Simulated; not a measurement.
Theory: DFT PBE, scalar-relativistic, plane waves, PAW, and for the lanthanide a 4f-in-core norm-conserving potential. All cells share a 660 eV cutoff and Γ-centred k meshes spaced at most about 0.3 Å⁻¹ (about 0.25 or finer for metals, 2π included). No spin polarisation in the final relaxations.

All energies are static (0 K, no zero-point motion). All come from trial cells, and lower structures may exist.

Problem. Which of these relaxed structures of NdAl2S is the lowest in energy?
A.

```xyz
4
Lattice="3.6221 0.0000 0.0000 -1.8111 3.1369 0.0000 0.0000 0.0000 9.2324" Properties=species:S:1:pos:R:3 pbc="T T T"
Nd    0.0000    0.0000    4.6162
Al    1.8111    1.0456    7.0861
Al    1.8111    1.0456    2.1464
S     1.8111    1.0456    0.0000
```

B.

```xyz
4
Lattice="3.9274 0.0000 0.0000 0.0000 3.9274 0.0000 0.0000 0.0000 5.9822" Properties=species:S:1:pos:R:3 pbc="T T T"
Nd    0.0000    0.0000    0.0000
Al    1.9637    0.0000    2.9911
Al    0.0000    1.9637    2.9911
S     1.9637    1.9637    0.0000
```

C.

```xyz
4
Lattice="-1.6790 1.6790 7.8195 1.6790 -1.6790 7.8195 1.6790 1.6790 -7.8195" Properties=species:S:1:pos:R:3 pbc="T T T"
Nd    0.0000    0.0000    0.1043
Al    0.0000    0.0000    5.8058
Al    0.0000    0.0000   10.3085
S     0.0000    0.0000    3.3869
```

D.

```xyz
4
Lattice="3.5690 0.0000 0.0000 0.0000 3.5690 0.0000 0.0000 0.0000 6.5723" Properties=species:S:1:pos:R:3 pbc="T T T"
Nd    0.0000    0.0000    3.2862
Al    1.7845    1.7845    1.2960
Al    1.7845    1.7845    5.2763
S     0.0000    0.0000    0.0000
```

Solution. B. It has space group P4/mmm (No. 123); the next, C, with space group I4mm (No. 107), lies 207 meV/atom higher. Counting Al or Nd atoms around S (for each partner element, those within 1.25 times its shortest distance or 1.15 times the sum of covalent radii, where it is the nearest in units of that sum or under 1.3), the lowest has S 4 and the next has S 6.

In P4/mmm at 23.1 Å³/atom, I4mm, P4/mmm at 20.9 Å³/atom, P-6m2 an odd number of valence electrons (the lanthanide is held trivalent, its 4f shell in the core) allows no gap without spin; another valence of the lanthanide, a larger cell or a magnetic state could open one. A magnetic state wasn't ruled out in cells without spin, among them P4/mmm at 23.1 Å³/atom, I4mm, P4/mmm at 20.9 Å³/atom, P-6m2. Cells relaxed within their symmetry can be saddle points. The I4mm cell of NdAl2S came from shaking the P4/mmm one. Some types were kept out of the candidates beforehand, so the set may lack a known form.

The lanthanide is trivalent by construction, without f bands, f moments or other valences.

Time and hardware: 4 of the runs behind this (PBE cell relaxation; inputs of 4 atoms) took 71 s to 16 min of wall time each, on one thread of Intel Xeon at 2.7 GHz. Launch command: `dft run input.yaml --threads 1 --pin off --max-ram 2560MiB --backend cpu --events-out ev --progress --plain --runs-dir out`. The hosts were shared, and the program was a development build.
